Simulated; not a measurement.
# Two states of VF₂

```
CELL_PARAMETERS angstrom
4.91182 0.00000 0.00000
0.00000 4.91182 0.00000
0.00000 0.00000 3.22879
ATOMIC_POSITIONS crystal
V 0.00000 0.00000 0.00000
V 0.50000 0.50000 0.50000
F 0.30400 0.30400 0.00000
F 0.69600 0.69600 0.00000
F 0.80400 0.19600 0.50000
F 0.19600 0.80400 0.50000
```

Level: r2SCAN, with U_eff = 3.27 eV on V d (all-electron-ortho-atomic projectors); 500 eV; 5×5×7 Γ-centred mesh; gaussian occupations (width 0.0108 eV); the program, fixed geometry.

State A: V1 up, V2 down (collinear spin). State B: V1 up, V2 up (collinear spin).

Problem. Compare the two self-consistent states.

Solution. State B is lower by 1.2 meV an atom at zero smearing.

```json
{"state": "A", "free energy (meV/atom)": "1.2", "largest moment in a small sphere (μB)": "2.32", "net moment (μB/cell)": "0.00", "gap on mesh (eV)": "3.83", "pressure (GPa)": "-1.1", "largest force (eV/Å)": "0.01"}
{"state": "B", "free energy (meV/atom)": "0.0", "largest moment in a small sphere (μB)": "2.33", "net moment (μB/cell)": "6.00", "gap on mesh (eV)": "2.91", "pressure (GPa)": "-1.1", "largest force (eV/Å)": "0.01"}
```

Origin: a known structure type with other elements, at an estimated volume, so it need not be a known compound. Caveats: an odd or shifted mesh can miss the band edges, so this level's true gap may be smaller.

Time and hardware: of two timed runs behind this (inputs of 6 atoms), the shorter took 44 s of wall time and the longer 46 s, on one thread (processor not recorded). The program was a development build.
